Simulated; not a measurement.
Put In3Sb2As in P1 (No. 1): In on 1a, 1a and 1a; Sb on 1a and 1a; As on 1a. The guess for In3Sb2As was made by a generator: species swapped into a database cell of Ag3AuS2, with In on the Ag sites, Sb on the S sites and As on the Au sites.

These are results of DFT PBE, scalar-relativistic, plane waves, PAW, not measurements. Cutoff 420 eV, Γ-centred mesh, Gaussian smearing, no spin polarisation.

Energies over the elements count from the elements' standard structures at the same level, with no fitted energy shifts.

Q: Which cell and coordinates does it relax to?

A:

Space group P1 (No. 1). a = 4.548 Å, b = 6.115 Å, c = 8.304 Å, α = 68.93°, β = 83.31°, γ = 75.81°
```csv
atom,site,symmetry,x,y,z
In,1a,1,0.6803,0.6937,0.9934
In,1a,1,0.9433,0.4651,0.7511
In,1a,1,0.2092,0.0712,0.3026
Sb,1a,1,0.0912,0.9857,0.9974
Sb,1a,1,0.4516,0.5767,0.5249
As,1a,1,0.6245,0.3326,0.3056
```

In on its first site is surrounded by 1 As at 2.77 Å, 2 Sb at 2.84–2.89 Å and 1 In at 2.84 Å; In on its second site has 1 In at 2.84 Å and 3 Sb at 2.86–2.88 Å; around Sb on its first site lie 4 In at 2.84–2.90 Å; As has 1 Sb at 2.68 Å and 3 In at 2.75–2.77 Å; 2 more sites not described. Another local minimum with the same sites may exist.

Q: And its energy and gap?

A: The energy over the elements is −0.024 eV/atom. The gap on the 8×6×6 mesh of the 6-atom cell is 0.17 eV. The formation energy is too near zero to say whether this cell lies below the elements.

The last run used Gaussian smearing of 0.02 eV. These runs have no spin–orbit coupling, which can matter for Sb. Kohn–Sham gaps at this level usually fall short of measured ones. The missing spin–orbit coupling can work the other way here. The reference form of As is held partly by dispersion forces, which this level lacks. Small gaps are read on the mesh alone, and bands can cross between its points.

Time and hardware: of two of the runs behind this (inputs of 6 atoms; 1 unconverged or failed), the shorter lasted 2.9 min of wall time and the longer 4.6 min, on 1 to 4 threads of Arm Neoverse V1. Launch command of the longer: `dft run input.yaml --threads 1 --pin off --max-ram 2560MiB --backend cpu --events-out ev --progress --plain --runs-dir out`. The hosts were shared, and the program was a development build.
